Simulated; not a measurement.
This CoSi₄Ru₃ structure is the end of a relaxation. The cell was found from a structure generator's guess, not taken from experiment.

The calculation used DFT PBE, scalar-relativistic, plane waves, PAW. Cutoff 420 eV, Γ-centred mesh, Gaussian smearing, collinear spin.

```xyz
8
Lattice="-2.9119 2.9119 2.9119 2.9119 -2.9119 2.9119 2.9119 2.9119 -2.9119" Properties=species:S:1:pos:R:3 pbc="T T T"
Co    0.0000    0.0000    0.0000
Si    1.4559    1.4559    1.4559
Si    1.4559   -1.4559    1.4559
Si   -1.4559    1.4559    1.4559
Si    1.4559    1.4559   -1.4559
Ru    0.0000    2.9119    0.0000
Ru    2.9119    0.0000    0.0000
Ru    0.0000    0.0000    2.9119
```

Formation energies are uncorrected and refer to the elements' standard structures at the same level.

Question: Find its symmetry and describe it.

Answer: Im-3m (No. 229). Conventional cell: a = 5.824 Å. Co has 8 Si at 2.52 Å and 6 Ru at 2.91 Å; Si has 2 Co at 2.52 Å, 6 Ru at 2.52 Å and 6 Si at 2.91 Å; Ru is surrounded by 8 Si at 2.52 Å, 2 Co at 2.91 Å and 4 Ru at 2.91 Å.

Question: What is its formation energy per atom?

Answer: −0.51 eV/atom.

Question: Is it a metal?

Answer: Yes, bands cross the Fermi level on the 10×10×10 mesh.

Question: Which magnetic moments does it keep?

Answer: 0.09 μB per atom net, the space between the atoms included; by site: Co 0.6 μB.

The last run used collinear spin, a 10×10×10 mesh for its 8-atom cell and Gaussian smearing of 0.10 eV. The magnetic state reached may not be the lowest. A structure relaxed within its symmetry needn't be a true minimum. Another cell of CoSi4Ru3 relaxed alike but without spin, in P4/mmm, lies 42 meV/atom lower, so this cell isn't the stable form at this level.

Wall-clock times with 8 atoms in the input, where recorded: PBE single point, 9.9 s; PBE cell relaxation (3 runs), 34 s to 1.9 min each. They ran on one thread of Arm Neoverse V2. Launch command: `dft run input.yaml --threads 1 --pin off --max-ram 2560MiB --backend cpu --events-out ev --progress --plain --runs-dir out`. Each time covers all that its run computed. The hosts were shared, so the times are rough. The program was a development build.
